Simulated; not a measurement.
## Structure optimisation: sodium, omega (AlB2-type)

All numbers below come from DFT, LDA (PW92), plane waves (420 eV) with PAW, scalar-relativistic. (PAW data from PBE, frozen cores regenerated.)

k-point mesh 6×6×9, Fermi-Dirac smearing 0.1 eV, no spin polarisation. Cell and atoms relax.

Starting structure:

```yaml
crystal:
  lattice:
    - [5.97301, 0.00000, 0.00000]
    - [-2.98651, 5.17278, 0.00000]
    - [0.00000, 0.00000, 3.66146]
  atoms:
    - { symbol: Na, position: [0.00000, 0.00000, 0.00000] }
    - { symbol: Na, position: [0.33333, 0.66667, 0.50000] }
    - { symbol: Na, position: [0.66667, 0.33333, 0.50000] }
```

Question: What cell does the relaxation end in?

Answer: P6/mmm with a = 5.816 Å, c = 3.439 Å (c/a = 0.591); 33.57 Å³ per atom against 37.71 at the start (-11.0 %).

Question: How much energy does the relaxation gain?

Answer: 12.7 meV per atom.

The run behind this (3 atoms in its input) took 2.7 s of wall time on 2 threads (processor not recorded). The program was a development build.
